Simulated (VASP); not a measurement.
# GaP (C2/m) in VASP: notebook

Aim: see how the results for GaP move with the level of theory and the settings. Levels: PBEsol, LDA. Tasks: relaxation of cell and atoms.

Program: VASP 6.6.1. These are calculated values, not measurements. Logs are shortened: lines on timing, memory, paths and dates and some standing lists are left out, and cuts for length are marked.

## 1. Starting point

The structure is monoclinic, space group C2/m (No. 12). Conventional cell: a = 5.024 Å, b = 5.027 Å, c = 11.100 Å, α = 90.00°, β = 102.99°, γ = 90.00°. Around Ga (site symmetry m) lie 5 P at 2.43 to 2.56 Å. Ga (site symmetry m) is surrounded by 5 P at 2.52 to 2.58 Å. P (site symmetry m) is surrounded by 1 P at 2.20 Å. P (site symmetry m) has 6 Ga at 2.43 to 2.58 Å as nearest neighbours.

The cell comes from a database or a generator and needn't be the stable form of this composition.

## 2. Relaxation of cell and atoms, PBEsol

Contents of INCAR:

```
PREC = Accurate
ENCUT = 600
EDIFF = 1E-7
ISMEAR = 0
SIGMA = 0.03
LREAL = False
LASPH = True
NELM = 80
ALGO = Normal
ISIF = 3
LWAVE = False
LCHARG = False
GGA = PS
IBRION = 2
NSW = 90
EDIFFG = -0.005
KPAR = 4
```

Contents of KPOINTS:

```
Automatic mesh
0
Gamma
  8 8 4
```

Contents of POSCAR:

```
GaP                                     
1.0
    2.5117513912     -2.5133201499     -0.0478735131
    2.5117513912      2.5133201499     -0.0478735131
   -2.2893108695      0.0000000000     10.8613199306
  Ga              P             
     4     4
Direct
     0.9288166762241753    0.9288166762241753    0.3556297532272217
     0.0711833237758247    0.0711833237758247    0.6443702467727782
     0.2970874717584995    0.2970874717584995    0.1072589494849942
     0.7029125282415002    0.7029125282415002    0.8927410505150057
     0.4502672196770929    0.4502672196770929    0.3981010533588535
     0.5497327803229071    0.5497327803229071    0.6018989466411465
     0.8083725209214999    0.8083725209214999    0.1312666866523851
     0.1916274790785000    0.1916274790785000    0.8687333133476146
```

Potentials or basis: VASP PAW PBE potentials, release 64 (Ga_d, P).

Started as:

```
$ cat potpaw_PBE.64/Ga_d/POTCAR potpaw_PBE.64/P/POTCAR > POTCAR
$ mpirun -np 4 vasp_std > vasp.out
```

OUTCAR:

```text
PREC = Accurate
   ENCUT = 600
   EDIFF = 1E-7
   ISMEAR = 0
   LREAL = False
   LASPH = True
   NELM = 80
   ISIF = 3
   GGA = PS
   IBRION = 2
   NSW = 90
   EDIFFG = -0.005

 ion  position               nearest neighbor table
   1  0.929  0.929  0.356-   7 2.43   5 2.55   5 2.55   5 2.55   5 2.56
   2  0.071  0.071  0.644-   8 2.43   6 2.55   6 2.55   6 2.55   6 2.56
   3  0.297  0.297  0.107-   7 2.52   7 2.53   7 2.53   7 2.53   8 2.58
   4  0.703  0.703  0.893-   8 2.52   8 2.53   8 2.53   8 2.53   7 2.58
   5  0.450  0.450  0.398-   6 2.20   1 2.55   1 2.55   1 2.55   1 2.56
   6  0.550  0.550  0.602-   5 2.20   2 2.55   2 2.55   2 2.55   2 2.56
   7  0.808  0.808  0.131-   1 2.43   3 2.52   3 2.53   3 2.53   3 2.53   4 2.58
   8  0.192  0.192  0.869-   2 2.43   4 2.52   4 2.53   4 2.53   4 2.53   3 2.58

  LATTYP: Found a base centered monoclinic cell.
 ALAT       =     5.0244151598
 B/A-ratio  =     1.0004428655
 C/A-ratio  =     2.2092053068
 COS(beta)  =    -0.2248540765

  Lattice vectors:

 A1 = (   2.5117513912,  -2.5133201499,  -0.0478735131)
 A2 = (   2.5117513912,   2.5133201499,  -0.0478735131)
 A3 = (  -2.2893108695,   0.0000000000,  10.8613199306)

Analysis of symmetry for initial positions (statically):
=====================================================================
 Subroutine PRICEL returns:
 Original cell was already a primitive cell.

 Routine SETGRP: Setting up the symmetry group for a
 base centered monoclinic supercell.

 Subroutine GETGRP returns: Found  4 space group operations
 (whereof  4 operations were pure point group operations)
 out of a pool of  4 trial point group operations.

The static configuration has the point symmetry C_2h.

Analysis of symmetry for dynamics (positions and initial velocities):
=====================================================================
 Subroutine PRICEL returns:
 Original cell was already a primitive cell.

 Routine SETGRP: Setting up the symmetry group for a
 base centered monoclinic supercell.

 Subroutine GETGRP returns: Found  4 space group operations
 (whereof  4 operations were pure point group operations)
 out of a pool of  4 trial point group operations.

The dynamic configuration has the point symmetry C_2h.

 Subroutine INISYM returns: Found  4 space group operations
 (whereof  4 operations are pure point group operations),
 and found     1 'primitive' translations

----------------------------------------------------------------------------------------

                                     Primitive cell

  volume of cell :     136.5805

  direct lattice vectors                    reciprocal lattice vectors
     2.511751391 -2.513320150 -0.047873513     0.199867226 -0.198940036  0.042127312
     2.511751391  2.513320150 -0.047873513     0.199867226  0.198940036  0.042127312
    -2.289310869  0.000000000 10.861319931     0.001761912  0.000000000  0.092441211

  length of vectors
     3.553584824  3.553584824 11.099964635     0.285129367  0.285129367  0.092458000

  position of ions in fractional coordinates (direct lattice)
     0.928816676  0.928816676  0.355629753
     0.071183324  0.071183324  0.644370247
     0.297087472  0.297087472  0.107258949
     0.702912528  0.702912528  0.892741051
     0.450267220  0.450267220  0.398101053
     0.549732780  0.549732780  0.601898947
     0.808372521  0.808372521  0.131266687
     0.191627479  0.191627479  0.868733313

  ion indices of the primitive-cell ions
   primitive index   ion index
                 1           1
                 2           2
                 3           3
                 4           4
                 5           5
                 6           6
                 7           7
                 8           8

----------------------------------------------------------------------------------------

 KPOINTS: Automatic mesh

Automatic generation of k-mesh.
 Grid dimensions read from file:
 generate k-points for:    8    8    4

 Generating k-lattice:

  Cartesian coordinates                     Fractional coordinates (reciprocal lattice)
     0.024983403 -0.024867504  0.005265914     0.125000000 -0.000000000  0.000000000
     0.024983403  0.024867504  0.005265914    -0.000000000  0.125000000  0.000000000
     0.000440478  0.000000000  0.023110303     0.000000000  0.000000000  0.250000000

  Length of vectors
     0.035641171  0.035641171  0.023114500

  Shift w.r.t. Gamma in fractional coordinates (k-lattice)
     0.000000000  0.000000000  0.000000000

 Subroutine IBZKPT returns following result:
 ===========================================

 Found     78 irreducible k-points:

 Following reciprocal coordinates:
            Coordinates               Weight
  0.000000  0.000000  0.000000      1.000000
  0.125000 -0.000000 -0.000000      4.000000
  0.250000 -0.000000 -0.000000      4.000000
  0.375000 -0.000000  0.000000      4.000000
  0.500000 -0.000000 -0.000000      2.000000
  0.125000  0.125000 -0.000000      2.000000
[... 16 lines left out ...]
  0.125000 -0.000000  0.250000      4.000000
  0.250000 -0.000000  0.250000      4.000000
 [... further k-points ...]
   k-points           NKPTS =     78   k-points in BZ     NKDIM =     78   number of bands    NBANDS=     43
   number of dos      NEDOS =    301   number of ions     NIONS =      8
   total plane-waves  NPLWV =  70560
   dimension x,y,z NGX =    28 NGY =   28 NGZ =   90
   dimension x,y,z NGXF=    56 NGYF=   56 NGZF=  180
   ions per type =               4   4
   NGX,Y,Z   is equivalent  to a cutoff of  13.10, 13.10, 13.48 a.u.
   NGXF,Y,Z  is equivalent  to a cutoff of  26.20, 26.20, 26.96 a.u.
 SYSTEM =  unknown system
   PREC   = accura    normal or accurate (medium, high low for compatibility)
   ISTART =      0    job   : 0-new  1-cont  2-samecut
   ICHARG =      2    charge: 1-file 2-atom 10-const
   ISPIN  =      1    spin polarized calculation?
   LNONCOLLINEAR =      F non collinear calculations
   LSORBIT =      F    spin-orbit coupling
   LASPH  =      T    aspherical Exc in radial PAW
   ENCUT  =  600.0 eV  44.10 Ry    6.64 a.u.   7.10  7.10 22.17*2*pi/ulx,y,z
   NELM   =     80;   NELMIN=  2; NELMDL= -5     # of ELM steps
   EDIFF  = 0.1E-06   stopping-criterion for ELM
   LREAL  =      F    real-space projection
   EDIFFG = -.5E-02   stopping-criterion for IOM
   NSW    =     90    number of steps for IOM
   IBRION =      2    ionic relax: 0-MD 1-quasi-New 2-CG
   NFREE  =      1    steps in history (QN), initial steepest desc. (CG)
   ISIF   =      3    stress and relaxation
   ISYM   =      2    0-nonsym 1-usesym 2-fastsym
   POTIM  = 0.5000    time-step for ionic-motion
   TEBEG  =    0.0;   TEEND  =   0.0 temperature during run
   PSTRESS=    0.0 pullay stress
   NELECT =      72.0000    total number of electrons
   NUPDOWN=      -1.0000    fix difference up-down
   EMIN   =  10.00;   EMAX   =-10.00  energy-range for DOS
   EFERMI =   0.00;   METHOD = LEGACY
   ISMEAR =     0;   SIGMA  =   0.03  broadening in eV -4-tet -1-fermi 0-gaus
   EFERMI_NEDOS =   21; number of points for ismear=-14 and -15
   IALGO  =     38    algorithm
   IMIX   =      4    mixing-type and parameters
     AMIX     =   0.40;   BMIX     =  1.00
     AMIX_MAG =   1.60;   BMIX_MAG =  1.00
  volume/ion in A,a.u.               =      17.07       115.21
  Fermi-wavevector in a.u.,A,eV,Ry     =   1.322481  2.499126 23.795985  1.748956
  Thomas-Fermi vector in A             =   2.452159
   LORBIT       =      0    0 simple, 1 ext, 2 COOP (PROOUT), +10 PAW based schemes
   GGA     = PS    functional components
   LHFCALC =     F    Hartree Fock is set to
   AEXX    =    0.0000 exact exchange contribution
   IVDW    =     0    specifies the selected vdW correction
   LEPSILON=     F    determine dielectric tensor
   LRPA    =     F    only Hartree local field effects (RPA)
 conjugate gradient relaxation of ions
 non-spin polarized calculation
 Gauss-broadening in eV      SIGMA  =   0.03
  energy-cutoff  :      600.00
  volume of cell :      136.58
 maximum number of plane-waves:      4578
   NGX = 15   NGY = 15   NGZ = 45

--------------------------------------- Ionic step        1  -------------------------------------------

 number of electron      71.9999998 magnetization

 Free energy of the ion-electron system (eV)
  ---------------------------------------------------
  ext. energy  EPLUGINS =         0.00000000
  ---------------------------------------------------
  free energy    TOTEN  =       -37.45322605 eV

  energy without entropy =      -37.45256921  energy(sigma->0) =      -37.45289763

------------------------ aborting loop because EDIFF is reached ----------------------------------------

  FORCE on cell =-STRESS in cart. coord.  units (eV):
  Direction    XX          YY          ZZ          XY          YZ          ZX
  --------------------------------------------------------------------------------------
  -------------------------------------------------------------------------------------
  Total       -0.0365933     -0.0643415      0.0497710      0.0000000      0.0000000     -0.0036656
  in kB       -0.4292629     -0.7547668      0.5838463      0.0000000      0.0000000     -0.0429995
  external PRESSURE =      -0.2000612 kB  Pullay stress =       0.0000000 kB
[... 107 lines left out ...]
  FREE ENERGIE OF THE ION-ELECTRON SYSTEM (eV)
  ---------------------------------------------------
  free  energy   TOTEN  =       -37.4532605187 eV

  energy  without entropy=      -37.4526300728  energy(sigma->0) =      -37.45294530

[... ionic steps 4 to 19 ...]

--------------------------------------- Ionic step       20  -------------------------------------------

 number of electron      72.0000005 magnetization

------------------------ aborting loop because EDIFF is reached ----------------------------------------
[... 79 lines left out ...]
--------------------------------------- Ionic step       22  -------------------------------------------

 number of electron      72.0000005 magnetization

 Free energy of the ion-electron system (eV)
  ---------------------------------------------------
  ext. energy  EPLUGINS =         0.00000000
  ---------------------------------------------------
  free energy    TOTEN  =       -37.45382840 eV

  energy without entropy =      -37.45320120  energy(sigma->0) =      -37.45351480

 E-fermi :   6.8562     XC(G=0): -11.0823

 val. band max:        6.7441042256   @ k =  -0.3750  -0.0000   0.2500
 cond. band min:       6.8657734953   @ k =   0.2500  -0.0000  -0.0000
 fundamental gap:      0.1216692697
 Fermi energy:         6.8561900920

 k-point     1 :       0.0000    0.0000    0.0000
  band No.  band energies     occupation
      1      -8.3460      2.00000
      2      -8.3228      2.00000
      3      -8.1971      2.00000
      4      -8.1403      2.00000
      5      -8.1380      2.00000
      6      -8.1312      2.00000
[... 1093 lines left out ...]
     42      10.7528      0.00000
     43      11.3659      0.00000

 [... further k-points ...]

------------------------ aborting loop because EDIFF is reached ----------------------------------------

  FORCE on cell =-STRESS in cart. coord.  units (eV):
  Direction    XX          YY          ZZ          XY          YZ          ZX
  --------------------------------------------------------------------------------------
  -------------------------------------------------------------------------------------
  Total        0.0198552      0.0118552      0.0125487      0.0000000      0.0000000      0.0055645
  in kB        0.2329678      0.1391006      0.1472380      0.0000000      0.0000000      0.0652906
  external PRESSURE =       0.1731021 kB  Pullay stress =       0.0000000 kB
[... 23 lines left out ...]
  FREE ENERGIE OF THE ION-ELECTRON SYSTEM (eV)
  ---------------------------------------------------
  free  energy   TOTEN  =       -37.4538283972 eV

  energy  without entropy=      -37.4532011962  energy(sigma->0) =      -37.45351480

 reached required accuracy - stopping structural energy minimisation
```

It took 15 min on 4 MPI ranks of AMD EPYC 9R45 (Zen 5), shared host; peak memory 0.53 GiB.

What came out:

```yaml
Free_energy: -37.4538 eV
Relaxed_volume: 17.07 Å³/atom
Relaxed_cell: a = 3.552 Å, b = 3.552 Å, c = 11.108 Å, α = 99.19°, β = 99.19°, γ = 90.02°
Space_group_after_relaxing_to_0.05_Å: I4/mmm (No. 139)
Energy_gained_by_relaxing: 0.1 meV/atom
Ionic_steps: 22
Pressure_after_relaxing: 0.0 GPa
Largest_force_after_relaxing: 0.005 eV/Å
Band_gap_on_the_k_mesh: none (metal or under the smearing width)
```

Forces on the atoms (eV/Å):
```
Ga  -0.004  0.000 -0.002
Ga   0.004  0.000  0.002
Ga   0.000  0.000  0.001
Ga   0.000  0.000 -0.001
P   -0.002  0.000 -0.004
P    0.002  0.000  0.004
P   -0.001  0.000  0.000
P    0.001  0.000  0.000
```

The path:
| step | energy change (eV) | largest force (eV/Å) | pressure (GPa) | volume (Å³) |
| --- | --- | --- | --- | --- |
| 1 | 0.0000 | 0.0095 | -0.02 | 136.58 |
| 2 | 0.0000 | 0.0089 | 0.01 | 136.54 |
| 3 | 0.0000 | 0.0091 | 0.00 | 136.54 |
| 4 | -0.0001 | 0.0089 | 0.02 | 136.54 |
| 5 | -0.0001 | 0.0120 | 0.03 | 136.53 |
| 6 | -0.0001 | 0.0389 | 0.06 | 136.50 |
| 7 | -0.0001 | 0.0208 | 0.03 | 136.52 |
| 8 | -0.0001 | 0.0198 | 0.01 | 136.52 |
| 9 | -0.0001 | 0.0164 | 0.00 | 136.54 |
| 10 | -0.0002 | 0.0114 | -0.01 | 136.57 |
| 11 | -0.0002 | 0.0159 | -0.07 | 136.64 |
| 12 | -0.0003 | 0.0153 | -0.04 | 136.62 |
| 13 | -0.0003 | 0.0151 | -0.02 | 136.58 |
| 14 | -0.0004 | 0.0215 | 0.04 | 136.50 |
| 15 | -0.0004 | 0.0190 | 0.01 | 136.52 |
| 16 | -0.0005 | 0.0115 | -0.03 | 136.56 |
| 17 | -0.0005 | 0.0080 | -0.08 | 136.66 |
| 18 | -0.0005 | 0.0093 | -0.02 | 136.60 |
| 19 | -0.0006 | 0.0085 | -0.01 | 136.56 |
| 20 | -0.0006 | 0.0087 | 0.00 | 136.56 |
| 21 | -0.0006 | 0.0052 | 0.01 | 136.55 |
| 22 | -0.0006 | 0.0049 | 0.02 | 136.55 |

Final structure:
```
CELL_PARAMETERS angstrom
2.51088 -2.51239 -0.04956
2.51088 2.51239 -0.04956
-2.29567 0.00000 10.86826
ATOMIC_POSITIONS crystal
Ga 0.92924 0.92924 0.35577
Ga 0.07076 0.07076 0.64423
Ga 0.30332 0.30332 0.10725
Ga 0.69668 0.69668 0.89275
P 0.45012 0.45012 0.39814
P 0.54988 0.54988 0.60186
P 0.81540 0.81540 0.13134
P 0.18460 0.18460 0.86866
```

Caveat: the PAW data sets were made with another functional, which shifts forces and pressure a little.

## 3. Relaxation of cell and atoms, LDA, target pressure 30.7 GPa, at which the enthalpy is minimised

This run uses another cell than the first one, of 13.55 Å³/atom, 0.794 times its volume.

Contents of INCAR:

```
PREC = Accurate
ENCUT = 600
EDIFF = 1E-6
ISMEAR = 0
SIGMA = 0.03
LREAL = F
LASPH = T
NELM = 80
ALGO = Normal
ISIF = 3
LWAVE = F
LCHARG = F
GGA = CA
IBRION = 2
NSW = 90
EDIFFG = -0.01
PSTRESS = 307.0
KPAR = 4
```

KPOINTS is that of step 2.

Contents of POSCAR:

```
GaP
1.0
    2.4655000000     -2.3594500000      0.0000000000
    2.4655000000      2.3594500000      0.0000000000
   -2.0953109400      0.0000000000      9.3203798800
Ga P
4 4
Direct
    0.0443000000      0.0443000000      0.3663800000
    0.9557000000      0.9557000000      0.6336200000
    0.2504000000      0.2504000000      0.1189900000
    0.7496000000      0.7496000000      0.8810100000
    0.5549000000      0.5549000000      0.3935000000
    0.4451000000      0.4451000000      0.6065000000
    0.7510000000      0.7510000000      0.1347000000
    0.2490000000      0.2490000000      0.8653000000
```

Potentials or basis: VASP PAW LDA potentials, release 64 (Ga_d, P).

Started as:

```
$ cat potpaw_LDA.64/Ga_d/POTCAR potpaw_LDA.64/P/POTCAR > POTCAR
$ mpirun -np 4 vasp_std > vasp.out
```

Run time: 15 min. Hardware: 4 MPI ranks of Intel Xeon Platinum 8559C (Emerald Rapids), shared host; peak memory 0.44 GiB.

Results (log left out):

| Item | Value |
| --- | --- |
| Free energy | -37.1693 eV |
| Relaxed volume | 12.97 Å³/atom |
| Relaxed cell | a = 3.379 Å, b = 3.379 Å, c = 9.309 Å, α = 98.89°, β = 98.89°, γ = 87.39° |
| Space group after relaxing (to 0.05 Å) | C2/m (No. 12) |
| Energy change on relaxing (the enthalpy is what falls) | +95.5 meV/atom |
| Ionic steps | 24 |
| Pressure after relaxing | 30.7 GPa |
| Largest force after relaxing | 0.009 eV/Å |
| Band gap on the k mesh | none (metal or under the smearing width) |

Forces in eV/Å, atoms in the order of the input:
```
Ga  -0.009  0.000 -0.001
Ga   0.009  0.000  0.001
Ga  -0.003  0.000  0.004
Ga   0.003  0.000 -0.004
P   -0.003  0.000 -0.005
P    0.003  0.000  0.005
P   -0.004  0.000  0.003
P    0.004  0.000 -0.003
```

Stress tensor (GPa, compression positive):
```
30.73  0.00  0.04
 0.00 30.72  0.00
 0.04  0.00 30.61
```

Step by step:
```csv
step,energy change (eV),largest force (eV/Å),pressure (GPa),volume (Å³)
1,0.0000,0.1430,21.91,108.44
2,2.3963,0.6533,48.50,97.17
3,0.7002,0.1744,30.63,104.13
4,0.7164,0.1784,30.91,104.05
5,0.7318,0.1375,30.73,103.92
6,0.7421,0.1261,30.79,103.86
7,0.7455,0.1229,30.85,103.84
8,0.7212,0.0530,30.42,103.95
9,0.7209,0.0516,30.41,103.95
10,0.7831,0.0452,31.09,103.63
11,0.7693,0.0451,30.87,103.70
12,0.7722,0.0438,30.98,103.68
13,0.7551,0.0459,30.70,103.77
14,0.7585,0.0439,30.77,103.75
15,0.7414,0.0331,30.53,103.84
16,0.7371,0.0305,30.48,103.86
17,0.7446,0.0235,30.62,103.82
18,0.7572,0.0289,30.77,103.76
19,0.7605,0.0309,30.79,103.74
20,0.7597,0.0309,30.73,103.74
21,0.7579,0.0310,30.68,103.75
22,0.7603,0.0228,30.71,103.74
23,0.7638,0.0113,30.71,103.72
24,0.7637,0.0086,30.68,103.72
```

Final structure:
```cif
data_structure
_symmetry_space_group_name_H-M 'P 1'
_symmetry_Int_Tables_number 1
_cell_length_a 3.3789
_cell_length_b 3.3789
_cell_length_c 9.3094
_cell_angle_alpha 98.889
_cell_angle_beta 98.889
_cell_angle_gamma 87.386
_cell_volume 103.72
loop_
_atom_site_label
_atom_site_type_symbol
_atom_site_fract_x
_atom_site_fract_y
_atom_site_fract_z
_atom_site_occupancy
Ga1 Ga 0.04731 0.04731 0.36799 1
Ga2 Ga 0.95269 0.95269 0.63201 1
Ga3 Ga 0.24555 0.24555 0.11944 1
Ga4 Ga 0.75445 0.75445 0.88056 1
P1 P 0.55328 0.55328 0.39086 1
P2 P 0.44672 0.44672 0.60914 1
P3 P 0.74590 0.74590 0.13496 1
P4 P 0.25410 0.25410 0.86504 1
```

Levels at points of the mesh, in eV from the Fermi level:
```
           k point  band 33  band 34  band 35  band 36  band 37  band 38  band 39  band 40
(0.00, 0.00, 0.00)    -2.05    -2.00    -1.97    -0.60    -0.04     1.41     1.65     2.74
(0.50, 0.00, 0.00)    -0.86    -0.71    -0.36     0.51     1.03     1.43     2.05     2.06
(0.50, 0.50, 0.00)    -5.63    -5.10    -3.54    -3.45    -2.24     0.23     0.26     1.68
(0.00, 0.00, 0.50)    -2.59    -2.04    -1.80    -0.63     0.21     1.54     2.78     2.79
(0.50, 0.00, 0.50)    -0.81    -0.74    -0.35     0.54     1.02     1.37     1.76     2.15
(0.50, 0.50, 0.50)    -4.84    -4.55    -3.69    -3.40    -3.01    -0.41     0.38     1.16
```

Caveat: the cell is relaxed towards a set pressure, so the enthalpy falls and the energy may rise.

(Continued in part 2 of 2.)
